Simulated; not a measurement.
# CsH: the band gap up the ladder of functionals

The task here is to estimate one member of a computed series from the others.

Code: an electronic-structure code. PAW datasets, plane waves. All values are calculated for a non-magnetic cell, which may be hypothetical.

## The structure to begin with

The cell was relaxed beforehand with r2SCAN.

The symmetry is F-43m (No. 216, cubic); conventional cell a = 6.990 Å, 42.70 Å³ an atom. Cs has 4 H at 3.03 Å; H has 4 Cs at 3.03 Å.

Coordinates:

```xyz
2
Lattice="0.0000 3.4952 3.4952 3.4952 0.0000 3.4952 3.4952 3.4952 0.0000" Properties=species:S:1:pos:R:3 pbc="T T T"
Cs    0.0000    0.0000    0.0000
H     1.7476    1.7476    1.7476
```

The first run:

input.yaml

```yaml
crystal:
  lattice:
    - [0.0, 3.4951746045, 3.4951746045]
    - [3.4951746045, 0.0, 3.4951746045]
    - [3.4951746045, 3.4951746045, 0.0]
  atoms:
    - { symbol: Cs, position: [0.0, 0.0, 0.0] }
    - { symbol: H, position: [0.25, 0.25, 0.25] }
kpoints:
  mp_grid: { grid: [6, 6, 6] }
  band_path:
    path:
      - [[0.0, 0.0, 0.0], [-0.5, -0.5, 0.0], [-0.375, -0.375, 0.25]]
      - [[-0.375, 2.762746988091e-18, 0.375], [0.0, 0.0, 0.0], [1.510835308542e-17, 1.510835308542e-17, 0.5], [-0.5, -0.25, 0.25], [-0.5, -0.5, 0.0]]
    npoints: 10
hamiltonian:
  xc: pbe
scf:
  occupations: { method: fermi_dirac, width: 0.02 }
  n_extra_bands: 4
output:
  forces: true
  stress: true
  eigenvalues: true
```

On the command line:

```
$ dft run input.yaml --threads 2 --pin off --max-ram 2211MiB --backend cpu --events-out ev --progress --plain --runs-dir out
```

Among the steps run: PBE bands along the symmetry lines; r2SCAN at the same geometry; Single point with HSE06; PBE+SOC at the same geometry; PBE0 at the same geometry; LDA; G0W0 on PBE; One-shot GW from PBE; Single point with DDH-PBE0; HSE06+SOC at the same geometry; Hartree-Fock at the same geometry; Single point with LC-ωPBE.

One table of the session follows, with a row left open; its other results are not shown here.

| level | gap (eV) |
| --- | --- |
| PBE | 2.87 |
| r2SCAN | 3.14 |
| HSE06 | 3.78 |
| PBE+SOC | 2.82 |
| PBE0 | 4.52 |
| LDA | 2.56 |
| G0W0@PBE (254 empty bands) | 4.83 |
| G0W0@PBE (632 empty bands) | 4.89 |
| DDH-PBE0 | 5.52 |
| HSE06+SOC | 3.73 |
| Hartree-Fock | ? |
| LC-ωPBE | 8.81 |

Estimate the missing values for Hartree-Fock.

The run gave: gap (eV): 9.50. In the column «gap (eV)» it is the highest.

Meshes: PBE 6×6×6, r2SCAN 6×6×6, HSE06 4×4×4, PBE+SOC 6×6×6, PBE0 4×4×4, LDA 6×6×6, DDH-PBE0 4×4×4, HSE06+SOC 4×4×4, Hartree-Fock 4×4×4, LC-ωPBE 4×4×4.

Against G0W0@PBE, PBE is short by 2.02 eV, at 59 % of it, and r2SCAN 64 %. PBE0 lies 0.74 eV above HSE06, which differs from it by screening the long-range exchange. Hartree-Fock lies above G0W0@PBE by 4.6 eV. No extrapolation in bands, cutoff or mesh was made for G0W0.

To keep in mind: Warnings in the runs' records: stress exchange threshold loose, stress scf threshold loose.

Timing: 12 timed runs behind this (inputs of 2 atoms) took 1.4 s to 14 min of wall time each (median 35 s), on 2 threads of Arm Neoverse V1. Among them: LDA single point, 1.4 s; PBE band structure, 2.6 s; r2SCAN single point, 3.6 s; LC-wPBE single point, 19 s; PBE0 single point, 34 s; HSE06 single point, 35 s. Each time covers all that its run computed. The hosts were shared, and the program was a development build.
